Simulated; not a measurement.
**LaSb (rocksalt): a single-point run**

The task is a single-point run on LaSb (rocksalt). The structure is shown as the input types it.

Program: an electronic-structure code. Level of theory: DFT PBE, scalar-relativistic, plane waves, PAW. These are calculated values, not measurements.

1 further run of the same task is left out (it didn't finish).

### Step 1. The structure to begin with

Symmetry: Fm-3m, No. 225, cubic system. Conventional cell: a = 6.549 Å, b = 6.549 Å, c = 6.549 Å, α = 90.00°, β = 90.00°, γ = 90.00°. La (site symmetry m-3m) has 6 Sb at 3.27 Å as nearest neighbours. Around Sb (site symmetry m-3m) lie 6 La at 3.27 Å.

Coordinates:

```cif
data_structure
_symmetry_space_group_name_H-M 'Fm-3m'
_symmetry_Int_Tables_number 225
_cell_length_a 6.5490
_cell_length_b 6.5490
_cell_length_c 6.5490
_cell_angle_alpha 90.000
_cell_angle_beta 90.000
_cell_angle_gamma 90.000
_cell_volume 280.89
loop_
_atom_site_label
_atom_site_type_symbol
_atom_site_symmetry_multiplicity
_atom_site_Wyckoff_symbol
_atom_site_fract_x
_atom_site_fract_y
_atom_site_fract_z
_atom_site_occupancy
La1 La 4 b 0.50000 0.00000 0.00000 1
Sb1 Sb 4 a 0.00000 0.00000 0.00000 1
```

### Step 2. The run

input.yaml

```yaml
crystal:
  lattice:
    - [0.0, 3.2745146265, 3.2745146265]
    - [3.2745146265, 0.0, 3.2745146265]
    - [3.2745146265, 3.2745146265, 0.0]
  atoms:
    - { symbol: La, position: [0.5, 0.5, 0.5] }
    - { symbol: Sb, position: [0.0, 0.0, 0.0] }
basis:
  ecutwfc: "80 eV"
  ecutrho_ratio: 4
kpoints:
  mp_grid: { grid: [10, 10, 10] }
hamiltonian:
  xc: pbe
scf:
  occupations: { method: gaussian, width: 0.05 }
  max_iter: 100
output:
  forces: true
  stress: true
```

The run is started by

```bash
$ dft run input.yaml --threads 2 --pin off --max-ram 3072MiB --backend cpu --events-out ev --progress --plain --runs-dir out
```

**Question.** How will this run end, and is anything wrong with its input?

The program finished normally, with warnings (cutoff below recommended). It gives a pressure of -26 GPa, which is large.

The suspect setting: basis.ecutwfc is 80 eV. The basis cutoff is far too low: the plane waves can't represent the orbitals near the cores. The potentials' recommended cutoff is 420 eV.

To check: set basis.ecutwfc to 420.

Of two timed runs behind this (inputs of 2 atoms), the shorter took 1.1 s of wall time and the longer 4.3 s, on 2 threads of Arm Neoverse N1. Of these: PBE single point, 4.3 s. The hosts were shared, so the times are rough. The program was a development build.
